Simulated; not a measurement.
Ti$_{2}$C (P-3m1)

These are results of DFT PBE+D3(BJ), scalar-relativistic, plane waves, PAW, not measurements.

Cutoff 420 eV; k points 18×18×10 on the computed 3-atom cell (Γ-centred); Gaussian smearing, width 0.10 eV; no spin polarisation.

The structure is relaxed at this level of theory with its symmetry kept, and needn't be the ground state of this composition.

```yaml
crystal:
  lattice:
    - [3.02465, 0.00000, 0.00000]
    - [-1.51233, 2.61942, 0.00000]
    - [0.00000, 0.00000, 4.83839]
  atoms:
    - { symbol: Ti, position: [0.33333, 0.66667, 0.75933] }
    - { symbol: Ti, position: [0.66667, 0.33333, 0.24067] }
    - { symbol: C, position: [0.00000, 0.00000, 0.00000] }
```

- Space group: P-3m1 (No. 164)
- Volume per atom: 12.78 Å³
- Kohn–Sham band gap: none (metal)
- Density of states at the Fermi level: 1.6 states/eV per cell
- Orbital (Löwdin) character within 0.5 eV of the Fermi level: Ti 3d 85 %
- Bader charge by site (e): Ti (2 in the cell) 0.98, C (1 in the cell) -1.97

The cell was found from a structure generator's guess, not taken from experiment. Löwdin shares on free-atom orbitals overweight diffuse shells.

Wall times with 3 atoms in the input, where recorded: PBE+D3(BJ) single point, 44 s; PBE+D3(BJ) cell relaxation, 45 s. They ran on one thread of Arm Neoverse V2. The times give a sense of scale, and aren't a controlled comparison. The hosts were shared, so the times are rough. The program was a development build.
